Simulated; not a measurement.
Method: r2SCAN, no spin polarisation; PAW, plane waves to 500 eV, 4×4×3 (shifted by 0.5, 0.5, 0.5 steps) mesh, fermi-dirac occupations (width 0.014 eV), atoms fixed.

Computed maps in the lattice plane spanned by a (left to right, 5.28 Å, 16 points from zero) and b (bottom to top, 5.46 Å, 17 points from zero), 65° apart, at height 0.684 along c. The fields are smooth PAW ones with compensation charges, not the true ones near nuclei.

Valence density. Digits on a logarithmic scale: 0 up to 0.03 e/Å³, each further digit a factor of 1.6, 9 from 1.3 e/Å³ up:
```
3466643212222222
3579975433443322
3589998655555432
2479999876766542
2369999986677643
1136999885367643
1013577776457643
0000244567777642
0000012346787642
0000000135788752
1000000025899964
2000000025899995
4100000004799997
4200000002589997
4210000000257886
4321000000024555
3343310000012233
```

The cell is KP3O8. Which atoms lie within 0.2 Å of this plane, and where (fractions of a and b)?

P at (0.62, 0.62), O at (0.27, 0.76), O at (0.77, 0.26). The whole cell:
```
CELL_PARAMETERS angstrom
4.47985 2.78642 0.01378
4.58816 -2.95611 -0.01520
0.70675 -0.05359 -8.02248
ATOMIC_POSITIONS crystal
P 0.62399 0.62335 0.70684
P 0.37908 0.39055 0.28657
O 0.22779 0.21149 0.44927
O 0.79531 0.76833 0.55151
P 0.01409 0.99008 0.50874
K 0.00088 0.98905 0.99355
O 0.27448 0.75543 0.68370
O 0.22009 0.72929 0.33006
O 0.73619 0.23696 0.32126
O 0.77159 0.25712 0.67511
O 0.67912 0.69596 0.90651
O 0.30997 0.31707 0.10094
```

Origin: a known structure type with other elements, at an estimated volume, so it need not be a known compound. Caveats: atoms or cell far from equilibrium.

The run behind this (12 atoms in its input) needed 2.4 min of wall time on one thread (processor not recorded). The program was a development build.
